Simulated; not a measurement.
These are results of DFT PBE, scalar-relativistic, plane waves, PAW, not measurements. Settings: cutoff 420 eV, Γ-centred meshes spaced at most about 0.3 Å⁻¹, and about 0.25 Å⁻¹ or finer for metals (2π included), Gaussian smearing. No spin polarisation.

All energies are static (0 K, no zero-point motion).

Task: Order these relaxed structures of Al4Ir by energy, lowest first, with the energy over the lowest of them.
A. Space group P6_3/mmc (No. 194), hexagonal, a = 7.654 Å, c = 5.268 Å. Al on a site of symmetry 2/m has 2 Ir at 2.57 Å and 4 Al at 2.57–2.63 Å; Al on a site of symmetry -6m2 has 6 Al at 2.57 Å and 2 Ir at 2.63 Å; Ir is surrounded by 8 Al at 2.57–2.63 Å.
B. Space group P4/mmm (No. 123), tetragonal, a = 2.905 Å, c = 9.767 Å. Around Al on its first site lie 4 Ir at 2.60 Å, 8 Al at 2.84–2.91 Å and 1 Al at 3.20 Å; around Al on its second site lie 1 Al at 2.65 Å and 8 Al at 2.84–2.91 Å; around Ir lie 8 Al at 2.60 Å and 4 Ir at 2.91 Å.
C. Space group Immm (No. 71), orthorhombic, a = 4.705 Å, b = 5.307 Å, c = 6.957 Å. Al has 5 Al at 2.47–2.68 Å, 1 Ir at 2.61 Å and 2 Ir at 2.97 Å; Ir is surrounded by 4 Al at 2.61 Å and 8 Al at 2.97 Å.

Result: B (0 meV/atom), A (181 meV/atom), C (301 meV/atom). Counting all near atoms (those within 1.25 times the shortest distance at each site; a plus sign parts nearer from farther groups; a slash parts the counts of unlike sites): B has Al 9/12+1, Ir 8+4; A has Al 6/8, Ir 8; C has Al 6+2, Ir 4+8. All come from invented guesses. Shaken at random and relaxed again, A came back.

Spin–orbit coupling, which can matter for Ir, is left out. Cells without such a test can be saddle points. Some structure types and database cells were kept out of the candidates from the start, so a known form may be missing.
